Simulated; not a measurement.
# Response of TlI

Input of a DFT run with an electronic-structure code (development build), a test cell that isn't relaxed; energies in eV and lengths in Å:

```yaml
crystal:
  lattice:
    - [4.205, 0, 0]
    - [0, 4.205, 0]
    - [0, 0, 4.205]
  atoms:
    - { symbol: Tl, position: [0, 0, 0] }
    - { symbol: I, position: [0.5, 0.5, 0.5] }
kpoints:
  mp_grid: { grid: [6, 6, 6] }
hamiltonian:
  xc: pbe
  pseudopotentials: { kind: all_electron }
  dispersion: none
scf:
  occupations: { method: fixed }
dielectric: {}
```

Command: `dft run input.yaml --threads 11`

It ran on all-electron PAW datasets (no frozen core) at 4200 eV.

Caveats: the program warns that the mesh is coarse for the field response.

Problem. What clamped-ion dielectric tensor of the whole cell results, and what Born charges (diagonal parts)?

Solution. 
```
6.96 0.00 0.00
0.00 6.96 0.00
0.00 0.00 6.96
```
```csv
atom,Zxx,Zyy,Zzz
Tl1,2.22,2.22,2.22
I2,-2.22,-2.22,-2.22
```

Problem. How long does it take on 1 NVIDIA GB300 GPU, shared host?

Solution. About 5.4 min of wall time, 21 GiB of host memory.
